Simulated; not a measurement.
Computed with an electronic-structure code, DFT PBE, scalar-relativistic, plane waves, PAW. All cells share a 420 eV cutoff and Γ-centred k meshes spaced at most about 0.3 Å⁻¹ (about 0.25 or finer for metals, 2π included). No spin polarisation in the final relaxations.

All energies are static (0 K, no zero-point motion).

Compare these two cells of ScAl3, each relaxed at this level.

A.

```yaml
crystal:
  lattice:
    - [0.00000, 3.30151, 3.30151]
    - [3.30151, 0.00000, 3.30151]
    - [3.30151, 3.30151, 0.00000]
  atoms:
    - { symbol: Sc, position: [0.00000, 0.00000, 0.00000] }
    - { symbol: Al, position: [0.25000, 0.25000, 0.25000] }
    - { symbol: Al, position: [0.75000, 0.75000, 0.75000] }
    - { symbol: Al, position: [0.50000, 0.50000, 0.50000] }
```

B.

```yaml
crystal:
  lattice:
    - [5.86782, 0.00000, 0.00000]
    - [-2.93391, 5.08168, 0.00000]
    - [0.00000, 0.00000, 4.68615]
  atoms:
    - { symbol: Sc, position: [0.66667, 0.33333, 0.25000] }
    - { symbol: Sc, position: [0.33333, 0.66667, 0.75000] }
    - { symbol: Al, position: [0.84159, 0.15841, 0.75000] }
    - { symbol: Al, position: [0.31682, 0.15841, 0.75000] }
    - { symbol: Al, position: [0.84159, 0.68318, 0.75000] }
    - { symbol: Al, position: [0.15841, 0.84159, 0.25000] }
    - { symbol: Al, position: [0.68318, 0.84159, 0.25000] }
    - { symbol: Al, position: [0.15841, 0.31682, 0.25000] }
```

Question: Which would you expect to be lower, and how large is the difference?

Answer: B is lower, by 0.31 eV/atom. A has the BiF3 (D0_3) type, space group Fm-3m (No. 225), 18.0 Å³/atom and no gap on its mesh; B has the Ni3Sn (D0_19) type, space group P6_3/mmc (No. 194), 17.5 Å³/atom and no gap. Counting all near atoms (those within 1.25 times the shortest distance at each site; a plus sign parts nearer from farther groups), A has Sc 8+6, Al 8+6 and B has Sc 12, Al 12. The denser one is the lower, and pressure would at first widen the difference. In A, around Sc lie 8 Al at 2.86 Å and 6 Al at 3.30 Å; Al on a site of symmetry -43m is surrounded by 4 Al at 2.86 Å, 4 Sc at 2.86 Å and 6 Al at 3.30 Å; around Al on a site of symmetry m-3m lie 8 Al at 2.86 Å and 6 Sc at 3.30 Å. In B, Sc is surrounded by 12 Al at 2.94 Å; Al has 6 Al at 2.79–2.84 Å, 4 Sc at 2.94 Å and 2 Al at 3.08 Å. Both come from invented guesses. A third cell relaxed alike, in Pm-3m, lies 50 meV/atom below the lower of the two.

Cells relaxed within their symmetry can be saddle points.

Time and hardware: 3 of the runs behind this (PBE cell relaxation; inputs of 4 to 8 atoms) took 21 to 70 s of wall time each, on one thread of Intel Xeon Platinum 8259CL (Skylake/Cascade Lake). Launch command: `dft run input.yaml --threads 1 --pin off --max-ram 2560MiB --backend cpu --events-out ev --progress --plain --runs-dir out`. The hosts were shared, so the times are rough. The program was a development build.
